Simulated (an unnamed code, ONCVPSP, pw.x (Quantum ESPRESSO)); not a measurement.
## Equation-of-state test of one ONCV potential (copper (Cu))

```
Element                 : Cu (Z = 29)
Generator               : ONCVPSP 4.0.1.1 (patched build)
Type                    : optimised norm-conserving Vanderbilt (ONCV)
Functional              : PBEsol
Relativity              : scalar-relativistic
Frozen core             : [Ne]
Valence charge          : 19
Reference configuration : 3s2 3p6 3d10 4s1
Partial waves           : 3s+4s: rc 1.30 bohr, ncon 4, nbas 7, qcut 11 1/bohr, 2 projectors; 3p: rc 0.90 bohr, ncon 3, nbas 7, qcut 12.4 1/bohr, 3 projectors, debl 0.75 Ha; 3d: rc 1.50 bohr, ncon 4, nbas 8, qcut 12.4 1/bohr, 1 projector; f scattering state at 0.35 Ha: rc 1.65 bohr, ncon 4, nbas 7, qcut 7 1/bohr, 2 projectors, debl 3.7 Ha
Local potential         : polynomial inside 0.90 bohr (lpopt 5, dvloc0 -1 Ha)
Core correction         : none
```

In the p channel the program set the typed energies aside and used -2.646, 0.250, 1.000 Ha.

Atomic tests: cutoffs needed: 52 Ha and 59 Ha (the cutoffs (Ha) at which the residual kinetic energy of the hardest occupied pseudo-wave falls to 1 and 0.1 mHa per electron); ghost test: no bound ghost flagged; no localised positive-energy state flagged; configuration tests: 1 of 4 tests not solved or not reliable.

Crystal test: sc Cu in pw.x 7.5, no spin, 14³ k-points, Fermi–Dirac smearing 0.01 Ry, cutoffs 140/560 Ry. The reference is all-electron LAPW (unnamed code) with the same functional, mesh and smearing; V0 and B0 come from Birch–Murnaghan fits to the pressures at five volumes. Errors are pseudo minus all-electron; Δ is the rms difference of the E(V) curves that follow from these fits, minima aligned, over ±6 % about the mean V0. Mesh and smearing are coarse, so the numbers serve the comparison and aren't converged zero-temperature values; the lattice is a test structure that the element need not adopt.

| V (Å³/atom) | P all-electron (GPa) | P pseudo (GPa) |
| --- | --- | --- |
| 12.499 | 7.05 | 17.77 |
| 12.828 | 3.21 | 11.81 |
| 13.157 | -0.11 | 6.31 |
| 13.486 | -2.96 | 1.90 |
| 13.815 | -5.42 | -1.08 |

All-electron: a0 = 2.360 Å (V0 = 13.15 Å³/atom), B0 = 123.4 GPa.

Pseudopotential: mean pressure error (GPa): +6.99; a0 (Å): 2.392; a0 error (%): +1.36; B0 error (%): +10.0; Δ (meV/atom): 16.8. This is a poor potential for the solid. Atomic configuration tests: 1 of 4 tests not solved or not reliable.

Task: At the middle volume, how do free energy and pressure move when the wave cutoff is lowered (ecutrho kept at four times it)?

Result:

| cutoff (Ry) | shift of F (meV/atom) | shift of P (GPa) |
| --- | --- | --- |
| 63 | +36395.2 | -1703.67 |
| 84 | +4062.8 | -329.10 |
| 112 | +74.5 | -11.82 |

The run at the middle volume (120 k-points, 10 iterations) took about 68 s on one core of a shared host (Neoverse-V1, 64 threads, 495 GiB, load 13).
